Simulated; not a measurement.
## Ligand exchange: GaH(CH3)2 + C4H8 → GaH2(CH3) + C5H10

Species: GaH(CH3)2, singlet; C4H8 (1-butene) `C=CCC`, singlet; GaH2(CH3), singlet; C5H10 (trans-2-pentene) `C/C=C/CC`, singlet. The partners trade CH3 for H: Ga–CH3 and C–H bonds give way to Ga–H and C–CH3.

Shapes, held fixed at every level: PBE0-D4/def2-TZVP. Flexible molecules stand in one conformer, not always the lowest. Programs: an electronic-structure code. Electronic energies: no zero-point or thermal term.

```json
{"level": "HF/def2-TZVPP", "kind": "Hartree–Fock", "ΔE (kJ/mol)": "+17.4", "less CCSD(T)/def2-TZVPP": "-8.4", "core time (sum over the molecules)": "–"}
{"level": "SPW92/def2-TZVPP", "kind": "LDA", "ΔE (kJ/mol)": "+14.9", "less CCSD(T)/def2-TZVPP": "-10.9", "core time (sum over the molecules)": "10 s"}
{"level": "r2SCAN-D4/def2-TZVPP", "kind": "meta-GGA", "ΔE (kJ/mol)": "+22.6", "less CCSD(T)/def2-TZVPP": "-3.2", "core time (sum over the molecules)": "30 s"}
{"level": "BHLYP-D4/def2-TZVPP", "kind": "global hybrid", "ΔE (kJ/mol)": "+21.2", "less CCSD(T)/def2-TZVPP": "-4.6", "core time (sum over the molecules)": "20 s"}
{"level": "wB97X-V/def2-TZVPP", "kind": "range-separated hybrid", "ΔE (kJ/mol)": "+20.5", "less CCSD(T)/def2-TZVPP": "-5.3", "core time (sum over the molecules)": "49 s"}
{"level": "CCSD(T)/def2-SVP", "kind": "coupled cluster or CI", "ΔE (kJ/mol)": "+11.2", "less CCSD(T)/def2-TZVPP": "-14.6", "core time (sum over the molecules)": "28 s"}
{"level": "CCSD/def2-TZVPP", "kind": "coupled cluster or CI", "ΔE (kJ/mol)": "+25.2", "less CCSD(T)/def2-TZVPP": "-0.6", "core time (sum over the molecules)": "–"}
{"level": "CCSD(T)/def2-TZVPP", "kind": "coupled cluster or CI", "ΔE (kJ/mol)": "+25.8", "less CCSD(T)/def2-TZVPP": "0.0", "core time (sum over the molecules)": "15 min"}
```

The highest level, CCSD(T)/def2-TZVPP, gives ΔE = +25.8 kJ/mol; the levels span +11.2 to +25.8. The column of differences is taken from that level and isn't an error. No measured value is set beside it here. Relativity is left out for Ga. Outer-core shells of Ga are correlated in most correlated rows, in sets that cover them unevenly. Core time is wall time times threads, on shared x86 and Arm servers, and rough.

Every level makes the exchange endothermic, so trading methyl for hydrogen is uphill in electronic energy for these conformers. The likely reason is that a strong vinylic C–H bond gives way to a weaker C–C bond, and replacing Ga–C by Ga–H recovers only part of the loss. The penalty would probably be larger still if the terminal alkene did not become an internal one, which the added alkyl group stabilises through hyperconjugation.

The size of the penalty is less secure than its sign. Perturbative triples hardly matter, as CCSD lies only 0.6 kJ/mol below CCSD(T) in the same basis, whereas going from def2-SVP to def2-TZVPP raises the CCSD(T) value from +11.2 to +25.8 kJ/mol. The one-particle basis, not the excitation level, is therefore the more evident weakness, and the coupled-cluster value may not be converged. The dispersion-corrected functionals lie close together at +20.5 to +22.6 kJ/mol, but their offsets from CCSD(T) are too small against that basis shift to rank them by accuracy.

Run times: 26 timed runs behind this (inputs of 7 to 15 atoms) needed 0.75 s to 2.6 min of wall time each (median 3.1 s), on 2 to 4 threads of Intel Xeon 6975P-C (where recorded). For example: BHLYP-D4/def2-TZVPP single point (4 runs, 7 to 15 atoms), 1.9 to 2 s each; r2SCAN-D4/def2-TZVPP single point (4 runs, 7 to 15 atoms), 2.9 to 3.2 s each; CCSD(T)/def2-SVP single point (4 runs, 7 to 15 atoms), 1.4 to 3.6 s each; wB97X-V/def2-TZVPP single point (4 runs, 7 to 15 atoms), 4.1 to 6 s each; CCSD(T)/def2-TZVPP single point (4 runs, 7 to 15 atoms), 17 s to 2.6 min each; PBE0-D4/def2-TZVP vibrational analysis (2 runs, 12 to 15 atoms), 1.8 to 2.1 min each. Launch command of the longest: `dft run in.yaml --threads 4 --pin off --events-out ev --progress --plain --max-ram 10444MiB`. Each time covers all that its run computed. Some hosts were shared, so the times are rough. The program was a development build.
